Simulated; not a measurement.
## Which arrangement of a defect in cubic perovskite SrZrO3 is lowest?

Calculated with an electronic-structure code (density functional theory, PAW, plane waves); no spin–orbit coupling unless a column names it. Supercell Sr8Zr8O24H, charge +1, a = 8.260 Å, b = 8.260 Å, c = 8.260 Å, α = 90.00°, β = 90.00°, γ = 90.00°, the single k point (¼, ¼, ¼) without its symmetry partners. All starts hold the same atoms, so total energies compare directly. Each was relaxed with PBEsol in a fixed cell; other functionals are single points on PBEsol atoms.

Starts (places in fractions of the cell):
- start 1: H started in the widest void at (0.500, 0.750, 0.500)
- start 2: H started midway between two neighbours at (0.375, 0.375, 0.500)

**Question.** Which start is likely to end lowest, and by about how much?

**Answer.** PBEsol: start 1, by 0.04 eV over the next; HSE06: start 1, by 0.05 eV over the next.

```
  start  PBEsol energy above the lowest (eV)  HSE06 energy above the lowest (eV)  moment (μB; PBEsol, HSE06)      nearest atoms at the end (Å)
start 1                                 0.00                                0.00                 0 (no spin)  O 1.00, O 1.88, Sr 2.33, Sr 2.36
start 2                                 0.04                                0.05                 0 (no spin)   O 1.00, O 1.93, Zr 2.26, O 2.28
```

The functionals agree on the lowest. The two lowest structures lie within 0.05 eV by HSE06, inside the errors of such a cell.

Nearest atoms count from the first placed atom, else from the first vacant site. Each end is a point of small forces, not tested as a minimum, and a lower structure may exist that no start reached. The ideal cubic host may itself distort, and open points of one kind can be equal by symmetry.

Cost: 5 timed runs behind this (inputs of 41 atoms) needed 7.5 to 52 s of wall time each (median 13 s), on one NVIDIA GB200 or H100 GPU, with 2 to 8 threads of AMD EPYC 7R13 or Arm Neoverse V2. For example: HSE06 single point (2 runs), 7.5 to 28 s each; PBEsol relaxation (2 runs), 9.5 to 52 s each. Each time covers all that its run computed. The machines were shared with other jobs. The program was a development build.
